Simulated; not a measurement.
Theory: DFT PBE, scalar-relativistic, plane waves, PAW. The final run on the 12-atom cell used 420 eV, a Γ-centred 4×4×4 mesh, 0.02 eV smearing and no spin polarisation.

Formation energies are uncorrected and count from the elements' standard states at the same level.

Q: Give a relaxed trial structure of a cubic semiconductor that holds Ga and 1 more element, with a gap near 1.0 eV, a formation energy near −0.26 eV/atom and about 26 Å³ per atom, in a cell of 12 atoms. Its symmetry should be Pm-3n (No. 223).

A: GaP, space group Pm-3n (No. 223). Ga is surrounded by 4 P at 2.40 Å; around P lie 4 Ga at 2.40 Å.

```cif
data_structure
_symmetry_space_group_name_H-M 'Pm-3n'
_symmetry_Int_Tables_number 223
_cell_length_a 6.7835
_cell_length_b 6.7835
_cell_length_c 6.7835
_cell_angle_alpha 90.000
_cell_angle_beta 90.000
_cell_angle_gamma 90.000
_cell_volume 312.15
loop_
_atom_site_label
_atom_site_type_symbol
_atom_site_symmetry_multiplicity
_atom_site_Wyckoff_symbol
_atom_site_fract_x
_atom_site_fract_y
_atom_site_fract_z
_atom_site_occupancy
Ga1 Ga 6 d 0.75000 0.50000 0.00000 1
P1 P 6 c 0.50000 0.75000 0.00000 1
```

The volume per atom is 26.01 Å³ and the density is 3.21 g/cm³. The energy over the elements is −0.261 eV/atom and the gap on the 4×4×4 mesh of the 12-atom cell is 1.00 eV.

The structure comes from a generated guess, relaxed at this level; another structure or a mixture of phases may lie lower. The answer needn't be unique; the calculation gave this one.

Kohn–Sham gaps at this level usually fall short of measured ones. The reference form of P is held partly by dispersion forces, which this level lacks. A later test with randomly moved atoms came back to the same energy, though modes that don't fit the test's cell weren't probed.

Wall times with 12 atoms in the input, where recorded: PBE single point, 10 s; PBE cell relaxation (2 runs), 40 to 61 s each. They ran on one thread of Arm Neoverse V2. Launch command: `dft run input.yaml --threads 1 --pin off --max-ram 2560MiB --backend cpu --events-out ev --progress --plain --runs-dir out`. The times give a sense of scale, and aren't a controlled comparison. The hosts were shared, so the times are rough. The program was a development build.
